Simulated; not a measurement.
**SrPb3 (AuCu3 type): a single-point run**

Wanted: a converged single-point run for SrPb3 (AuCu3 type), and a check of what comes out. The structure is shown as the input types it.

Computed with an electronic-structure code (DFT PBE, scalar-relativistic, plane waves, PAW, unless a step's input says otherwise).

### 1 The system as given

Symmetry: Pm-3m, No. 221, cubic system. Conventional cell: a = 9.552 Å, b = 9.552 Å, c = 9.552 Å, α = 90.00°, β = 90.00°, γ = 90.00°.

As a file:

```
Sr Pb
1.0
     9.55176    0.00000    0.00000
     0.00000    9.55176    0.00000
     0.00000    0.00000    9.55176
Sr Pb
1 3
Cartesian
  0.0000 0.0000 0.0000
  0.0000 4.7759 4.7759
  4.7759 4.7759 0.0000
  4.7759 0.0000 4.7759
```

### 2 The run

The input, input.yaml:

```yaml
crystal:
  lattice:
    - [9.55176351, 0.0, 0.0]
    - [0.0, 9.55176351, 0.0]
    - [0.0, 0.0, 9.55176351]
  atoms:
    - { symbol: Sr, position: [0.0, 0.0, 0.0] }
    - { symbol: Pb, position: [0.0, 0.5, 0.5] }
    - { symbol: Pb, position: [0.5, 0.5, 0.0] }
    - { symbol: Pb, position: [0.5, 0.0, 0.5] }
basis:
  ecutwfc: 420
  ecutrho_ratio: 4
kpoints:
  mp_grid: { grid: [8, 8, 8] }
hamiltonian:
  xc: pbe
scf:
  occupations: { method: gaussian, width: 0.05 }
  max_iter: 60
output:
  forces: true
  stress: true
```

Command:

```sh
> dft run input.yaml --threads 2 --pin off --max-ram 2662MiB --backend cpu --events-out ev --progress --plain --runs-dir out
```

What happens when this is run?

This run ends as converged. Convergence says nothing about whether the input makes sense.

Lengths in bohr were typed where ångström are read, so every distance is 1.89 times too long and the bonds are broken. The shortest distance in the input is 6.75 Å, between atoms 1 (Sr) and 2 (Pb).

What to do: divide the lengths by 1.8897.

Of two timed runs behind this (inputs of 4 atoms), the shorter took 2 s of wall time and the longer 17 s, on 2 threads of Intel Xeon 6975P-C (Granite Rapids). Of these: PBE single point, 2 s. The hosts were shared, and the program was a development build.
